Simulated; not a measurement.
# Does the screen's order of ErSi cells survive refinement?

These are results of DFT PBE, scalar-relativistic, plane waves, PAW, and for the lanthanide a 4f-in-core norm-conserving potential, in the program, not measurements. The screen uses 770 eV, coarse Γ-centred meshes (up to 0.6 Å⁻¹ on the start cell), Gaussian smearing of 0.2 eV, tolerances of 0.08 eV/Å and 0.8 GPa and 16 steps at most, with the symmetry of each start kept. No spin polarisation. Energies are free energies per atom, good to about 0.1 eV/atom between metallic cells, end volumes are rough, and groups of ends are read at 0.1 Å.

The best distinct ends for ErSi, in the order of the screen (coordination counts Si atoms around Er (those within 1.25 times the shortest such distance or 1.15 times the sum of covalent radii)):

| cell | form | sites | coordination | k mesh | V (Å³/atom) | ΔF (meV/atom) |
| --- | --- | --- | --- | --- | --- | --- |
| 1 | anti-nickel arsenide type, P6_3/mmc | Er 2c; Si 2a | Er 6 | 6×6×3 | 23.4 | 0 |
| 2 | R-3m | Er 3b; Si 3a | Er 6 | 6×6×6 | 22.3 | 145 |
| 3 | Immm | Er 2b; Si 2d | Er 6 | 6×6×7 | 22.9 | 197 |

Each was then relaxed again at the same cutoff on a converged mesh (about 0.25 Å⁻¹ or finer for metals, 0.3 Å⁻¹ for insulators) with narrower smearing and tight tolerances.

Problem. Does the order hold, and how far do the energies move?

Solution. The order holds; relative to cell 1, the largest shift is 31 meV/atom, for cell 3.

```
cell    k mesh  smearing (eV)  V (Å³/atom)  ΔE (meV/atom)  shift from the screen (meV/atom)  gap on mesh (eV)
   1   12×12×8           0.10         23.3              0                                 0              0.00
   2  12×12×12           0.10         22.2            136                                -9              0.00
   3  16×16×16           0.10         23.0            166                               -31              0.00
```

Energies count from cell 1; meshes are those of each computed cell. The screen's values are free energies at wide smearing, which favour metallic cells; the refined ones are extrapolated to zero smearing.

The k mesh leaves some 4 meV/atom of noise in the energy of each metallic cell. Some types were kept out of the candidates beforehand, so the set may lack a known form.

The lanthanide is trivalent by construction, without f bands, f moments or other valences.

Run times: 6 of the runs behind this (PBE cell relaxation; inputs of 2 to 4 atoms) took 57 s to 4.1 min of wall time each (median 81 s), on one thread of Arm Neoverse V2. Launch command: `dft run input.yaml --threads 1 --pin off --max-ram 2816MiB --backend cpu --events-out ev --progress --plain --runs-dir out`. The hosts were shared with other jobs. The program was a development build.
